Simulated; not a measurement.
# ScH2, a known structure type with other elements, at an estimated volume

```yaml
crystal:
  lattice:
    - [0.00000, 2.44767, 2.44767]
    - [2.44767, 0.00000, 2.44767]
    - [2.44767, 2.44767, 0.00000]
  atoms:
    - { symbol: Sc, position: [0.00000, 0.00000, 0.00000] }
    - { symbol: H, position: [0.25000, 0.25000, 0.25000] }
    - { symbol: H, position: [0.75000, 0.75000, 0.75000] }
```

Method: r2SCAN, no spin polarisation; PAW, plane waves to 500 eV, 9×9×9 Γ-centred mesh, methfessel-paxton occupations (width 0.1468 eV), atoms fixed.

**Question.** Are the atoms at rest?

**Answer.** The forces vanish by the symmetry of the sites.

**Question.** Describe some of the short contacts.

**Answer.** Sc–H at 2.12 Å: least valence density 0.23 e/Å³ and ELF 0.14 there. H–H at 2.45 Å: least valence density 0.12 e/Å³ and ELF 0.17 there. These are pseudo-fields; inside the PAW spheres they differ from the all-electron ones.

**Question.** Is the cell too large or too small?

**Answer.** The pressure is -7.1 GPa (compression positive), so with the atoms held at these fractions the cell would first shrink.

**Question.** What happens at the Fermi level?

**Answer.** It is a metal, with about 0.78 states/eV a cell as the mean within 0.25 eV of the Fermi level, mostly Sc d (92 %).

**Question.** Which element gives electrons and which takes them?

**Answer.** Bader charges in e: Sc +1.66, H -0.83. In the mean Sc gives up most and H takes most.

Origin: a known structure type with other elements, at an estimated volume, so it need not be a known compound.

Cost: the run behind this (3 atoms in its input) took 12 s of wall time on one thread (processor not recorded). The program was a development build.
